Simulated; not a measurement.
Theory: DFT PBE, scalar-relativistic, plane waves, PAW. All cells share a 420 eV cutoff and Γ-centred k meshes spaced at most about 0.3 Å⁻¹ (about 0.25 or finer for metals, 2π included). No spin polarisation in the final relaxations.

All energies are static (0 K, no zero-point motion).

Two relaxed structures of BaTl:

A.

```
CELL_PARAMETERS angstrom
0.00000 3.96411 3.96411
3.96411 0.00000 3.96411
3.96411 3.96411 0.00000
ATOMIC_POSITIONS crystal
Ba 0.25000 0.25000 0.25000
Tl 0.00000 0.00000 0.00000
```

B.

```
CELL_PARAMETERS angstrom
0.00000 3.63256 3.63256
3.63256 0.00000 3.63256
3.63256 3.63256 0.00000
ATOMIC_POSITIONS crystal
Ba 0.50000 0.50000 0.50000
Tl 0.00000 0.00000 0.00000
```

Task: Which is lower in energy, and by how much?

Result: B is lower, by 0.39 eV/atom. A has the zinc blende type, space group F-43m (No. 216), 62.3 Å³/atom and no gap on its mesh; B has the rock salt type, space group Fm-3m (No. 225), 47.9 Å³/atom and no gap. Counting all near atoms (those within 1.25 times the shortest distance at each site), A has Ba 4, Tl 4 and B has Ba 6, Tl 6. The denser one is the lower, and pressure would at first widen the difference. In A, around Ba lie 4 Tl at 3.43 Å; around Tl lie 4 Ba at 3.43 Å. In B, around Ba lie 6 Tl at 3.63 Å; around Tl lie 6 Ba at 3.63 Å. Both come from invented guesses.

These runs have no spin–orbit coupling, which can matter for Tl. A magnetic state wasn't ruled out in cells without spin, among them F-43m, Fm-3m. Cells relaxed within their symmetry can be saddle points.

Of two of the runs behind this (PBE cell relaxation; inputs of 2 atoms), the shorter took 17 s of wall time and the longer 63 s, on one thread of Arm Neoverse V1 or Arm Neoverse V2. Launch command: `dft run input.yaml --threads 1 --pin off --max-ram 2048MiB --backend cpu --events-out ev --progress --plain --runs-dir out`. The hosts were shared, so the times are rough. The program was a development build.
